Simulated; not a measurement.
BaPb:

```xyz
2
Lattice="0.0000 3.6185 3.6185 3.6185 0.0000 3.6185 3.6185 3.6185 0.0000" Properties=species:S:1:pos:R:3 pbc="T T T"
Ba    0.0000    0.0000    0.0000
Pb    3.6185    3.6185    3.6185
```

The cell was built by a generator and needn't be a form met in nature.

| Quantity | Value |
| --- | --- |
| Program | unnamed code |
| Task | relaxation of cell and atoms |
| Functional | LDA |
| Potentials or basis | built-in PAW |
| Cutoff | 420 eV (not typed: the program's choice for these potentials) |
| k mesh | 5 × 5 × 5 |
| Occupations | fermi-dirac, width 0.05 eV |
| Spin | spin-orbit coupling, no magnetisation |

At the start: volume 47.38 Å³/atom.

Where does the relaxation end?

It ends after 5 steps and the volume is 42.32 Å³/atom (-10.7 %); space group Fm-3m (No. 225, to 0.05 Å).

The path:
```
step  energy change (eV)  largest force (eV/Å)  volume (Å³)
   1              0.0000                0.0000        94.76
   2             -0.0698                0.0000        87.82
   3             -0.0784                0.0000        83.96
   4             -0.0788                0.0000        84.64
   5             -0.0785                0.0000        84.64
```

Final structure:
```
Ba Pb
1.0
     0.00000    3.48483    3.48483
     3.48483    0.00000    3.48483
     3.48483    3.48483    0.00000
Ba Pb
1 1
Direct
  0.00000 0.00000 0.00000
  0.50000 0.50000 0.50000
```

Caveat: the plane-wave basis is chosen anew once the cell has moved, so the energies of steps on either side of that aren't comparable; the PAW data sets come from PBE, with cores solved anew for the run's functional, which leaves a small shift of forces and pressure.

The LDA cell relaxation with spin-orbit coupling behind this (2 atoms in its input) took 5.6 s on 2 threads of AMD EPYC 9R45 (Zen 5), with a peak memory of 0.62 GiB. The command was `dft run input.yaml --threads 2 --pin off --max-ram 5632MiB --backend cpu --events-out ev --progress --plain --runs-dir out`. The host was shared, and the program was a development build.
